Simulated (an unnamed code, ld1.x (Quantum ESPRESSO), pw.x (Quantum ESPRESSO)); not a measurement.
# From atom to crystal: RRKJ potential for Cd (Z = 48)

Cd, norm-conserving RRKJ (Kleinman–Bylander form), made with ld1.x (Quantum ESPRESSO) 7.5 (LDA (PW92), scalar-relativistic). Core [Kr], reference 4d10 5s1.75 5p0 (charge +0.25). Waves: 5p (bound, empty): rc 2.90 bohr; 4d (bound): rc 1.35 bohr; 5s (bound): rc 1.80 bohr. Local part: the s channel. Core correction: Bessel-smoothed model core inside 0.90 bohr. rho0 = 0.005.

Atomic tests: cutoffs needed: 70 Ry and 90 Ry (the cutoffs (Ry, on a coarse ladder) from which the occupation-weighted sum of valence levels, in a spherical-Bessel basis at the reference potential, stays within 10 and 1 mRy of its value at 400 Ry); ghost test: no extra level below or beside the all-electron valence levels (p, d, s, f tested) (spherical-Bessel basis up to 400 Ry, 20 bohr box); largest excitation error: -1012 meV (all-electron minus pseudo) for 4d8 5s0 5p0, out of 7 test configurations.

Crystal test: fcc Cd in pw.x 7.5, no spin, 13³ k-points, Fermi–Dirac smearing 0.01 Ry, cutoffs 110/440 Ry. The reference is all-electron LAPW (unnamed code) with the same functional, mesh and smearing; V0 and B0 come from Birch–Murnaghan fits to the pressures at five volumes. Errors are pseudo minus all-electron; Δ is the rms difference of the E(V) curves that follow from these fits, minima aligned, over ±6 % about the mean V0. Mesh and smearing are coarse, so the numbers serve the comparison and aren't converged zero-temperature values; the lattice is a test structure that the element need not adopt.

All-electron: a0 = 4.306 Å (V0 = 19.96 Å³/atom), B0 = 68.9 GPa.

**Question.** How far does the potential miss the all-electron equation of state?

**Answer.** mean pressure error (GPa): +1.69; a0 (Å): 4.340; a0 error (%): +0.80; B0 error (%): -3.9; Δ (meV/atom): 7.1. This is a poor potential for the solid.

```tsv
V (Å³/atom)	P all-electron (GPa)	P pseudo (GPa)
19.006	3.88	5.95
19.506	1.68	3.54
20.006	-0.17	1.50
20.506	-1.73	-0.22
21.006	-3.04	-1.68
```

**Question.** At the middle volume, how do free energy and pressure move when the wave cutoff is lowered (ecutrho kept at four times it)?

**Answer.**

```csv
cutoff (Ry),shift of F (meV/atom),shift of P (GPa)
50,+4350.5,-181.79
66,+228.4,-17.71
88,+5.0,+0.08
```

The run at the middle volume (84 k-points, 7 iterations) took about 24 s on one core of a shared host (Neoverse-V2, 96 threads, 371 GiB, load 21).
